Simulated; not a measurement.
Level of theory: DFT PBE, scalar-relativistic, plane waves, PAW. All cells share a 420 eV cutoff and Γ-centred k meshes spaced at most about 0.3 Å⁻¹ (about 0.25 or finer for metals, 2π included). No spin polarisation.

Temperature and zero-point effects are left out. Both are relaxed sheets, periodic along a and b.

Compare these two cells of GaAs, each relaxed at this level.

A.

```
CELL_PARAMETERS angstrom
4.04432 0.00000 0.00000
-2.02216 3.50249 0.00000
0.00000 0.00000 25.06288
ATOMIC_POSITIONS crystal
Ga 0.33333 0.66667 0.28771
As 0.66667 0.33333 0.31079
```

B.

```
CELL_PARAMETERS angstrom
4.02667 0.00000 0.00000
-2.01333 3.48720 0.00000
0.00000 0.00000 33.49817
ATOMIC_POSITIONS crystal
Ga 0.00000 0.00000 0.24082
Ga 0.00000 0.00000 0.32638
As 0.33333 0.66667 0.22032
As 0.66667 0.33333 0.34687
```

**Question.** Which would you expect to be lower, and how large is the difference?

**Answer.** B is lower, by 33 meV/atom. A has layer group p3m1 (No. 69), 7.1 Å²/atom and a gap of 1.11 eV on its mesh; B has layer group p-3m1 (No. 72), 3.5 Å²/atom and no gap. In A, Ga at height 0.00 Å has 3 As at 2.41 Å; As at height 0.58 Å has 3 Ga at 2.41 Å. In B, Ga at height 0.69 Å has 3 As at 2.42 Å; As at height 0.00 Å has 3 Ga at 2.42 Å. Both come from invented guesses.

Kohn–Sham gaps at this level usually fall short of measured ones. Cells relaxed within their symmetry can be saddle points.
